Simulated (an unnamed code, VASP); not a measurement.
# Tl: VASP beside the unnamed code

```xyz
1
Lattice="0.0000 2.4112 2.4112 2.4112 0.0000 2.4112 2.4112 2.4112 0.0000" Properties=species:S:1:pos:R:3 pbc="T T T"
Tl    0.0000    0.0000    0.0000
```

The cell was built by a generator and needn't be a form met in nature.

Alike in both runs: task relaxation of cell and atoms; functional BLYP; k mesh 11 × 11 × 11; occupations fermi-dirac, width 0.1 eV; no spin polarisation.

|  | VASP | unnamed code |
| --- | --- | --- |
| version | VASP 6.6.1 | unnamed code |
| potentials or method | VASP PAW PBE potentials, release 64 (Tl_d) | plane waves (420 eV) with PAW, scalar-relativistic |
| plane-wave cutoff (eV) | 600 | 420 |
| valence electrons in the cell | 13 | 13 |

|  | VASP | unnamed code | unnamed code less VASP |
| --- | --- | --- | --- |
| relaxed volume (Å³/atom) | 35.44 | 35.40 | -0.032 |
| relaxed cell length with the largest relative difference (Å) | 3.687 | 3.686 | -0.0011 |
| energy change over the relaxation (meV/atom) | -143 | -140 | +3.6 |

Caveats: the volume moved by over 15 % (VASP); the PAW data sets were made with another functional, which shifts forces and pressure a little (VASP). Spin-orbit coupling is left out, which matters for the levels of Tl.
